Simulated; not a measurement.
# RbO2: the cost of one run

Method: DFT PBE, scalar-relativistic, plane waves, PAW.

1 further run of the same task is left out (it didn't finish).

**1. The starting structure**

The structure is tetragonal, space group I4/mmm (No. 139). Conventional cell: a = 4.252 Å, b = 4.252 Å, c = 7.044 Å, α = 90.00°, β = 90.00°, γ = 90.00°. Around Rb (site symmetry 4/mmm) lie 10 O at 2.85 to 3.08 Å. O (site symmetry 4mm) is surrounded by 1 O at 1.34 Å.

Coordinates:

```
Rb O
1.0
    -2.12600    2.12600    3.52200
     2.12600   -2.12600    3.52200
     2.12600    2.12600   -3.52200
Rb O
1 2
Direct
  0.00000 0.00000 0.00000
  0.40500 0.40500 0.00000
  0.59500 0.59500 0.00000
```

Source of the structure: the Crystallography Open Database.

(A quick probe on a coarse mesh, which set the mesh and smearing, is not shown.)

**3. The relaxation**

input.yaml reads:

```yaml
crystal:
  lattice:
    - [-2.126, 2.126, 3.522]
    - [2.126, -2.126, 3.522]
    - [2.126, 2.126, -3.522]
  atoms:
    - { symbol: Rb, position: [0.0, 0.0, 0.0] }
    - { symbol: O, position: [0.405, 0.405, 0.0] }
    - { symbol: O, position: [0.595, 0.595, 0.0] }
basis:
  ecutwfc: 420
kpoints:
  mp_grid: { grid: [14, 14, 14] }
hamiltonian:
  xc: pbe
scf:
  occupations: { method: gaussian, width: 0.1 }
output:
  forces: true
  stress: true
  eigenvalues: true
  write_density: true
  write_potential: true
  elf: true
  volumetric_format: npy
relax:
  adjacent_minimum: "off"
  f_tol: 0.005
  max_steps: 80
  cell: { stress_tol: 0.05 }
```

On the command line:

```sh
> dft run input.yaml --threads 1 --pin off --max-ram 2560MiB --backend cpu --events-out ev --progress --plain --runs-dir out
```

**Question.** How long does this run take on 1 thread of Arm Neoverse N1, shared host, and how much memory does it need?

About 2.8 min, with a peak of 0.49 GiB.
